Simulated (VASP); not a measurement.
Here is a VASP 6.6.1 calculation.

Contents of INCAR:

```
SYSTEM = AlH3
PREC = Accurate
ENCUT = 520
EDIFF = 1E-6
ISMEAR = -1
SIGMA = 0.1
LREAL = .False.
LASPH = .True.
NELM = 100
ALGO = Fast
ISIF = 2
LWAVE = .False.
LCHARG = .False.
GGA = PE
NBANDS = 16
```

The input KPOINTS:

```
Automatic mesh
0
Gamma
  5 5 5
  0 0.5 0
```

File POSCAR:

```
AlH3
1.0
    2.3054200000      3.8884080000      0.0450960000
   -2.2379850000      3.8494750000     -0.0286220000
    0.0427120000     -2.5708840000      3.9819810000
Al H
2 6
Direct
    0.9987510000      0.0041080000      0.0047040000
    0.6241570000      0.2476230000      0.7375340000
    0.4923820000      0.4970800000      0.5047660000
    0.8745550000      0.6610970000      0.7677090000
    0.2603020000      0.8723540000      0.7598040000
    0.1364570000      0.3753830000      0.2474380000
    0.7364260000      0.1444600000      0.2654780000
    0.3908100000      0.7249420000      0.2341950000
```

Potentials or basis: VASP PAW PBE potentials, release 64 (Al, H).

The run is started by

```console
$ cat potpaw_PBE.64/Al/POTCAR potpaw_PBE.64/H/POTCAR > POTCAR
$ mpirun -np 1 vasp_std > vasp.out
```

Problem. Predict the largest force.

Solution. 17.156 eV/Å.

Problem. Estimate the pressure.

Solution. 17.6 GPa.

Problem. Predict the band gap on the k mesh.

Solution. None (metal or under the smearing width).

Stress tensor (GPa, compression positive):
```
34.60 -6.58 29.57
-6.58 -1.22 -2.25
29.57 -2.25 19.55
```

Caveat: so large a pressure means that the cell lies far from this level's equilibrium, or that cutoff or potentials fall short.

Timing: the PBE single point behind this (8 atoms in its input) took 63 s of wall time on one MPI rank of Intel Xeon Platinum 8259CL (Skylake/Cascade Lake). The host was shared with other jobs.
